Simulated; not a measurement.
CsCl-type NdS

Computed with an electronic-structure code (plane waves, PAW, 420 eV cutoff): PBE, scalar-relativistic, collinear spin, Γ-centred 10×10×10 mesh, 0.05 eV Gaussian smearing. The datasets are the program's generated set soft_2.

```
Nd S
1.0
     3.54640    0.00000    0.00000
     0.00000    3.54640    0.00000
     0.00000    0.00000    3.54640
Nd S
1 1
Cartesian
  0.0000 0.0000 0.0000
  1.7732 1.7732 1.7732
```

This is a trial structure; measured cells of the compound in the Crystallography Open Database are in space group Fm-3m (rock salt).

Magnetic state: ferromagnetic, site spin moments Nd 3.62 μB.

The cell is relaxed to zero pressure at this level.

The electronic state has lower symmetry than the lattice and leaves a non-hydrostatic stress of up to 0.6 GPa in this cell.

Path: Γ–X–M–Γ–R–X | R–M, with Γ = (0.000, 0.000, 0.000), X = (0.000, 0.500, 0.000), M = (0.500, 0.500, 0.000), R = (0.500, 0.500, 0.500) in reciprocal vectors of the calculation's cell.

Levels between -3 and 5 eV from the Fermi level at the path's named points:
| point | spin | below E_F (eV) | above E_F (eV) |
| --- | --- | --- | --- |
| Γ | up | -2.35 -2.33 -2.30 -1.52 -1.51 -0.33 -0.23 | 0.16 0.33 0.60 0.68 1.09 2.10 4.29 4.31 4.33 |
| Γ | down | -2.20 -2.19 -2.18 -0.49 -0.45 | 1.94 2.04 2.39 2.75 2.91 2.91 2.96 3.02 4.98 4.98 5.00 |
| X | up | -2.93 -2.92 -0.47 -0.41 -0.32 -0.28 -0.01 | 0.50 0.62 0.83 4.26 |
| X | down | -2.85 -2.84 | 0.88 1.58 1.98 2.16 2.43 2.55 2.74 2.89 |
| M | up | -2.18 -0.82 -0.27 -0.13 -0.09 | 0.13 0.70 0.75 1.04 1.45 1.89 1.91 |
| M | down | -2.04 | 0.29 1.99 2.08 2.15 2.32 2.49 2.53 2.55 2.83 2.99 3.03 |
| R | up | -0.27 -0.26 -0.14 -0.06 | 0.73 0.74 0.78 |
| R | down |  | 2.14 2.18 2.22 2.52 2.63 2.84 3.04 |

Q: By these bands, is it a metal or an insulator, and if it has a gap, where are the band edges on this path?

A: A metal: bands cross the Fermi level.

Without a U the open 4f shell is pinned at the Fermi level, an artefact: in the real crystal it splits into occupied and empty levels away from it, and its large orbital moment is missing here. These numbers lack spin–orbit coupling. The run wasn't fully tested for a lower electronic state. The order of the orbitals lowers the symmetry, along an axis that is one of several equivalent ones. Site moments are of spin, integrated over atomic spheres. The run holds 0.6 f electrons more on Nd than the trivalent ion has, so it is between trivalent and divalent here. In such compounds it is trivalent as a rule, so this state is likely an artefact, and the extra f charge swells the ion.

The open shells may stand above their lowest state, and forces and pressures are less sure for it.

Run time: the run behind this (2 atoms in its input, 3 SCF iterations) took 24 s of wall time on 2 threads of Arm Neoverse V1, with a peak memory of 0.71 GiB. The command was `dft run input.yaml --threads 2 --pin off --max-ram 2662MiB --backend cpu --events-out ev --progress --plain --runs-dir out`. The host was shared with other jobs. The program was a development build.
